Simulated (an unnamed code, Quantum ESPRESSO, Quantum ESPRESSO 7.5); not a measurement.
**Ballistic transmission: O₂ in line between two In chains**

Aim: the zero-bias transmission with pwcond for this junction: O₂ in line between two In chains.

Main program and level: Quantum ESPRESSO 7.5; plane-wave DFT, PBE, GBRV ultrasoft pseudopotentials (cross-check by the unnamed code with PAW datasets).

**1. The starting structure**

The cell holds 12 atoms: 10 In and 2 O. Its edges and angles: a = 7.500 Å, b = 7.500 Å, c = 31.721 Å, α = 90.0°, β = 90.0°, γ = 90.0°. Regions: left lead, 5 atoms (5 In); channel, 2 atoms (2 O); right lead, 5 atoms (5 In). Vacuum lies along a and b. The structure is stacked along c, and the current runs across the ab planes.

**2. Ground state**

One periodic cell holds a stretch of lead, the junction and more lead; the atoms stay as built.

The input, scf.in:

```
&control
  prefix = 'scf'
  outdir = './out'
  pseudo_dir = './pseudo'
  calculation = 'scf'
  tprnfor = .true.
/
&system
  ibrav = 0
  nat = 12
  ntyp = 2
  ecutwfc = 34
  ecutrho = 170
  occupations = 'smearing'
  smearing = 'mv'
  degauss = 0.01
/
&electrons
  conv_thr = 1e-07
  mixing_beta = 0.25
  electron_maxstep = 120
  mixing_mode = 'local-TF'
/
ATOMIC_SPECIES
  In  114.8180  in_pbe_v1.4.uspp.F.UPF
  O   15.9990  o_pbe_v1.2.uspp.F.UPF
CELL_PARAMETERS angstrom
  7.50000000000000 0.00000000000000 0.00000000000000
  0.00000000000000 7.50000000000000 0.00000000000000
  0.00000000000000 0.00000000000000 31.72120000000000
ATOMIC_POSITIONS crystal
  In  0.500000000000 0.500000000000 0.000000000000
  In  0.500000000000 0.500000000000 0.092997742834
  In  0.500000000000 0.500000000000 0.185995485669
  In  0.500000000000 0.500000000000 0.278993228503
  In  0.500000000000 0.500000000000 0.371990971338
  O   0.500000000000 0.500000000000 0.433010100501
  O   0.500000000000 0.500000000000 0.473992156665
  In  0.500000000000 0.500000000000 0.535011285828
  In  0.500000000000 0.500000000000 0.628009028662
  In  0.500000000000 0.500000000000 0.721006771497
  In  0.500000000000 0.500000000000 0.814004514331
  In  0.500000000000 0.500000000000 0.907002257166
K_POINTS automatic
  1 1 3 0 0 0
```

Command:

```sh
OMP_NUM_THREADS=1 mpirun -n 2 pw.x -nk 1 -in scf.in > scf.out
```

Log:

```text
Program PWSCF v.7.5 starts
[citation notice left out]

     Parallel version (MPI & OpenMP), running on       2 processor cores
     Number of MPI processes:                 2
     Threads/MPI process:                     1

     MPI processes distributed on     1 nodes
[...]
Current dimensions of program PWSCF are:
     Max number of different atomic species (ntypx) = 10
     Max number of k-points (npk) =  40000
     Max angular momentum in pseudopotentials (lmaxx) =  4
     Message from routine setup:
     using ibrav=0 with symmetry is DISCOURAGED, use correct ibrav instead

     R & G space division:  proc/nbgrp/npool/nimage =       2
     Subspace diagonalization in iterative solution of the eigenvalue problem:
     a serial algorithm will be used

     Parallelization info
     --------------------
     sticks:   dense  smooth     PW     G-vecs:    dense   smooth      PW
     Min        1354    1088    276               225372   161238   20562
     Max        1355    1089    277               225393   161249   20573
     Sum        2709    2177    553               450765   322487   41135

     Using Slab Decomposition

     bravais-lattice index     =            0
     lattice parameter (alat)  =      14.1729  a.u.
     unit-cell volume          =   12041.1713 (a.u.)^3
     number of atoms/cell      =           12
     number of atomic types    =            2
     number of electrons       =       142.00
     number of Kohn-Sham states=           85
     kinetic-energy cutoff     =      34.0000  Ry
     charge density cutoff     =     170.0000  Ry
     scf convergence threshold =      1.0E-07
     mixing beta               =       0.2500
     number of iterations used =            8  local-TF  mixing
     Exchange-correlation= SLA  PW   PBE  PBE
                           (   1   4   3   4   0   0   0)

     celldm(1)=  14.172946  celldm(2)=   0.000000  celldm(3)=   0.000000
     celldm(4)=   0.000000  celldm(5)=   0.000000  celldm(6)=   0.000000

     crystal axes: (cart. coord. in units of alat)
               a(1) = (   1.000000   0.000000   0.000000 )
               a(2) = (   0.000000   1.000000   0.000000 )
               a(3) = (   0.000000   0.000000   4.229493 )

     reciprocal axes: (cart. coord. in units 2 pi/alat)
               b(1) = (  1.000000  0.000000  0.000000 )
               b(2) = (  0.000000  1.000000  0.000000 )
               b(3) = (  0.000000  0.000000  0.236435 )

     PseudoPot. # 1 for In read from file:
     ./pseudo/in_pbe_v1.4.uspp.F.UPF
     Pseudo is Ultrasoft + core correction, Zval = 13.0
     Generated by new atomic code, or converted to UPF format
     Using radial grid of  889 points,  6 beta functions with:
                l(1) =   0
                l(2) =   0
                l(3) =   1
                l(4) =   1
                l(5) =   2
                l(6) =   2
     Q(r) pseudized with  6 coefficients,  rinner =    1.400   1.400   1.400
                                                       1.400   1.400

     PseudoPot. # 2 for O  read from file:
     ./pseudo/o_pbe_v1.2.uspp.F.UPF
     Pseudo is Ultrasoft + core correction, Zval =  6.0
     Generated by new atomic code, or converted to UPF format
     Using radial grid of  737 points,  5 beta functions with:
                l(1) =   0
                l(2) =   0
                l(3) =   1
                l(4) =   1
                l(5) =   2
     Q(r) pseudized with  8 coefficients,  rinner =    0.900   0.900   0.900
                                                       0.900   0.900

     atomic species   valence    mass     pseudopotential
     In               13.00   114.81800     In( 1.00)
     O                 6.00    15.99900     O ( 1.00)

      8 Sym. Ops. (no inversion) found

   Cartesian axes

     site n.     atom                  positions (alat units)
         1        In     tau(   1) = (   0.5000000   0.5000000   0.0000000  )
         2        In     tau(   2) = (   0.5000000   0.5000000   0.3933333  )
         3        In     tau(   3) = (   0.5000000   0.5000000   0.7866667  )
         4        In     tau(   4) = (   0.5000000   0.5000000   1.1800000  )
         5        In     tau(   5) = (   0.5000000   0.5000000   1.5733333  )
         6        O      tau(   6) = (   0.5000000   0.5000000   1.8314133  )
         7        O      tau(   7) = (   0.5000000   0.5000000   2.0047467  )
         8        In     tau(   8) = (   0.5000000   0.5000000   2.2628267  )
         9        In     tau(   9) = (   0.5000000   0.5000000   2.6561600  )
        10        In     tau(  10) = (   0.5000000   0.5000000   3.0494933  )
        11        In     tau(  11) = (   0.5000000   0.5000000   3.4428267  )
        12        In     tau(  12) = (   0.5000000   0.5000000   3.8361600  )

     number of k points=     2  Marzari-Vanderbilt smearing, width (Ry)=  0.0100
                       cart. coord. in units 2pi/alat
        k(    1) = (   0.0000000   0.0000000   0.0000000), wk =   0.6666667
        k(    2) = (   0.0000000   0.0000000   0.0788116), wk =   1.3333333

     Dense  grid:   450765 G-vectors     FFT dimensions: (  60,  60, 250)

     Smooth grid:   322487 G-vectors     FFT dimensions: (  54,  54, 225)

     Estimated max dynamical RAM per process >    1012.64 MB

     Estimated total dynamical RAM >       1.98 GB

     Check: negative core charge=   -0.000001

     Initial potential from superposition of free atoms

     starting charge     127.0000, renormalised to     142.0000

     negative rho (up, down):  1.504E-02 0.000E+00
     Starting wfcs are   98 randomized atomic wfcs

     total cpu time spent up to now is        5.3 secs

     per-process dynamical memory:   232.8 Mb

     Self-consistent Calculation

     iteration #  1     ecut=    34.00 Ry     beta= 0.25
     Davidson diagonalization with overlap
     ethr =  1.00E-02,  avg # of iterations = 12.0

     negative rho (up, down):  2.195E-01 0.000E+00

     total cpu time spent up to now is       29.8 secs

     total energy              =   -1400.07745517 Ry
     estimated scf accuracy    <    1141.36121454 Ry

     iteration #  2     ecut=    34.00 Ry     beta= 0.25
[...]
negative rho (up, down):  1.293E+00 0.000E+00

[...]
total energy              =   -1339.62390229 Ry
     estimated scf accuracy    <     609.52494777 Ry

     iteration #  3     ecut=    34.00 Ry     beta= 0.25
[...]
negative rho (up, down):  7.564E-01 0.000E+00

[...]
total energy              =   -1400.04063171 Ry
[...]
iteration #  7     ecut=    34.00 Ry     beta= 0.25
[...]
negative rho (up, down):  3.336E-01 0.000E+00

[...]
total energy              =   -1398.85861871 Ry
     estimated scf accuracy    <       7.43853277 Ry

     iteration #  8     ecut=    34.00 Ry     beta= 0.25
[...]
negative rho (up, down):  4.004E-01 0.000E+00

[...]
total energy              =   -1397.93892774 Ry
     estimated scf accuracy    <      13.11054481 Ry

     iteration #  9     ecut=    34.00 Ry     beta= 0.25
[...]
negative rho (up, down):  5.552E-01 0.000E+00

[...]
total energy              =   -1398.39217944 Ry
     estimated scf accuracy    <       1.47838776 Ry

     iteration # 10     ecut=    34.00 Ry     beta= 0.25
[...]
negative rho (up, down):  3.875E-01 0.000E+00

[...]
total energy              =   -1398.24612390 Ry
     estimated scf accuracy    <       1.84678445 Ry

     iteration # 11     ecut=    34.00 Ry     beta= 0.25
[...]
negative rho (up, down):  3.850E-01 0.000E+00

[...]
total energy              =   -1398.28138197 Ry
     estimated scf accuracy    <       0.52787760 Ry

     iteration # 12     ecut=    34.00 Ry     beta= 0.25
[...]
negative rho (up, down):  1.977E-01 0.000E+00

[...]
total energy              =   -1398.15200418 Ry
     estimated scf accuracy    <       0.34443569 Ry

     iteration # 13     ecut=    34.00 Ry     beta= 0.25
[...]
negative rho (up, down):  1.679E-01 0.000E+00

[...]
total energy              =   -1398.19757542 Ry
     estimated scf accuracy    <       0.66810982 Ry

     iteration # 14     ecut=    34.00 Ry     beta= 0.25
[...]
negative rho (up, down):  1.182E-01 0.000E+00

[...]
total energy              =   -1398.18990535 Ry
     estimated scf accuracy    <       0.28443063 Ry

[...]
iteration # 25     ecut=    34.00 Ry     beta= 0.25
[...]
negative rho (up, down):  5.911E-03 0.000E+00

[...]
total energy              =   -1398.16747626 Ry
     estimated scf accuracy    <       0.00004227 Ry

     iteration # 26     ecut=    34.00 Ry     beta= 0.25
[...]
negative rho (up, down):  5.854E-03 0.000E+00

[...]
total energy              =   -1398.16747886 Ry
     estimated scf accuracy    <       0.00001639 Ry

     iteration # 27     ecut=    34.00 Ry     beta= 0.25
[...]
negative rho (up, down):  6.015E-03 0.000E+00

[...]
total energy              =   -1398.16747860 Ry
     estimated scf accuracy    <       0.00000786 Ry

     iteration # 28     ecut=    34.00 Ry     beta= 0.25
[...]
negative rho (up, down):  6.237E-03 0.000E+00

[...]
total energy              =   -1398.16747910 Ry
     estimated scf accuracy    <       0.00000260 Ry

     iteration # 29     ecut=    34.00 Ry     beta= 0.25
[...]
negative rho (up, down):  6.127E-03 0.000E+00

[...]
total energy              =   -1398.16747948 Ry
     estimated scf accuracy    <       0.00000167 Ry

     iteration # 30     ecut=    34.00 Ry     beta= 0.25
[...]
negative rho (up, down):  6.161E-03 0.000E+00

[...]
total energy              =   -1398.16747955 Ry
     estimated scf accuracy    <       0.00000036 Ry

     iteration # 31     ecut=    34.00 Ry     beta= 0.25
[...]
negative rho (up, down):  6.234E-03 0.000E+00

[...]
total energy              =   -1398.16747956 Ry
     estimated scf accuracy    <       0.00000015 Ry

     iteration # 32     ecut=    34.00 Ry     beta= 0.25
[...]
negative rho (up, down):  6.320E-03 0.000E+00

[...]
End of self-consistent calculation

          k = 0.0000 0.0000 0.0000 ( 40247 PWs)   bands (ev):

   -25.9049 -18.5506 -16.7621 -16.4551 -16.4223 -16.3430 -16.3430 -16.3407
   -16.3407 -16.3189 -16.2868 -16.2867 -16.2865 -16.2864 -16.2491 -16.2490
   -16.2489 -16.2488 -16.2219 -16.1778 -16.1778 -16.1677 -16.1677 -16.1558
   -16.1558 -16.1225 -16.1221 -16.1038 -16.1035 -16.0969 -16.0969 -16.0669
   -16.0665 -16.0660 -16.0656 -16.0587 -16.0359 -16.0359 -16.0239 -16.0238
   -16.0235 -16.0234 -15.9713 -15.9713 -15.9209 -15.9063 -15.9063 -15.8764
   -15.8764 -15.7803 -15.6998 -14.8747 -10.4487  -7.5710  -7.5710  -7.5037
    -7.4385  -7.2245  -6.9388  -6.4489  -6.0105  -5.2635  -4.7356  -3.6967
    -3.3315  -2.6967  -2.6967  -1.6563  -1.3033  -1.3033  -1.1605  -1.1605
    -1.0210  -1.0210  -0.8694  -0.6006  -0.6006  -0.2812  -0.2812   0.3229
     0.3229   0.5150   0.6477   0.6477   1.0287

          k = 0.0000 0.0000 0.0788 ( 40335 PWs)   bands (ev):

   -25.9049 -18.5506 -16.7621 -16.4641 -16.3993 -16.3438 -16.3430 -16.3430
   -16.3407 -16.3407 -16.2868 -16.2867 -16.2865 -16.2864 -16.2491 -16.2490
   -16.2490 -16.2488 -16.2046 -16.1761 -16.1761 -16.1708 -16.1708 -16.1543
   -16.1543 -16.1225 -16.1222 -16.1038 -16.1035 -16.0971 -16.0971 -16.0691
   -16.0668 -16.0665 -16.0660 -16.0656 -16.0358 -16.0358 -16.0239 -16.0238
   -16.0235 -16.0234 -15.9714 -15.9714 -15.9153 -15.9063 -15.9063 -15.8765
   -15.8765 -15.7827 -15.6991 -14.8747 -10.4488  -7.5711  -7.5711  -7.5115
    -7.4192  -7.2508  -6.9036  -6.5023  -5.9332  -5.3777  -4.5837  -3.9188
    -3.1381  -2.6967  -2.6967  -1.8147  -1.2905  -1.2905  -1.2007  -1.2007
    -0.9671  -0.9671  -0.6659  -0.6659  -0.6562  -0.1972  -0.1972   0.2083
     0.2083   0.3226   0.7842   0.7842   0.9913

     the Fermi energy is    -1.1702 ev

!    total energy              =   -1398.16747955 Ry
     estimated scf accuracy    <       0.00000008 Ry
     smearing contrib. (-TS)   =      -0.00371339 Ry
     internal energy E=F+TS    =   -1398.16376616 Ry

     The total energy is F=E-TS. E is the sum of the following terms:
     one-electron contribution =   -1578.10264438 Ry
     hartree contribution      =     846.31017866 Ry
     xc contribution           =    -390.97540937 Ry
     ewald contribution        =    -275.39589107 Ry

     convergence has been achieved in  32 iterations

     negative rho (up, down):  6.320E-03 0.000E+00

     Forces acting on atoms (cartesian axes, Ry/au):

     atom    1 type  1   force =     0.00000000    0.00000000   -0.00100921
     atom    2 type  1   force =     0.00000000    0.00000000   -0.00301426
     atom    3 type  1   force =     0.00000000    0.00000000   -0.00962520
     atom    4 type  1   force =     0.00000000    0.00000000   -0.02406296
     atom    5 type  1   force =     0.00000000    0.00000000   -0.04250196
     atom    6 type  2   force =     0.00000000    0.00000000   -0.10292381
     atom    7 type  2   force =     0.00000000    0.00000000    0.10293453
     atom    8 type  1   force =     0.00000000    0.00000000    0.04284817
     atom    9 type  1   force =     0.00000000    0.00000000    0.02382007
     atom   10 type  1   force =     0.00000000    0.00000000    0.00961028
     atom   11 type  1   force =     0.00000000    0.00000000    0.00308109
     atom   12 type  1   force =     0.00000000    0.00000000    0.00084327

     Total force =     0.161811     Total SCF correction =     0.000657

[...]
=------------------------------------------------------------------------------=
   JOB DONE.
=------------------------------------------------------------------------------=
```

It took 7.3 min on 2 MPI ranks of Arm Neoverse V1, shared host; peak memory 2 GiB; 15 min of CPU time.

Read from the output:

* free energy: -19023.0377 eV
* Fermi energy: -1.170 eV

The program's own clock; routines nest. Time by routine:

```
     routine  wall time (s)  calls
       PWSCF          436.1      1
   electrons          427.5      1
     c_bands          269.9     32
     cegterg            265     64
       h_psi          170.5    340
        fftw            141  31854
    vloc_psi          124.6    340
    sum_band          75.55     32
     mix_rho          38.86     32
        newd          38.09     33
      calbec          32.35    412
        ffts          24.66   3878
h_psi:calbec          22.37    340
  add_vuspsi          22.01    340
```

The run needed 32 iterations to bring the estimated error under 1e-07 Ry; the largest force on any atom, held or free, is 2.65 eV/Å.

[end of part 1 of 4]

[Logs are printed without paths, hosts, clocks, repeated set-up lines and the standing remarks that a program may print on its own settings, such as how far it seeks lower states.]

[Hosts, paths, dates, database ids (printed as entryN), source tags and the programs' standing remarks are cut or masked in the printed files.]

[Maps of the electrostatic potential energy from the unnamed code leave out the sawtooth potential of an applied field or a dipole correction, so their vacuum need not be flat; planar profiles and work functions include it.]
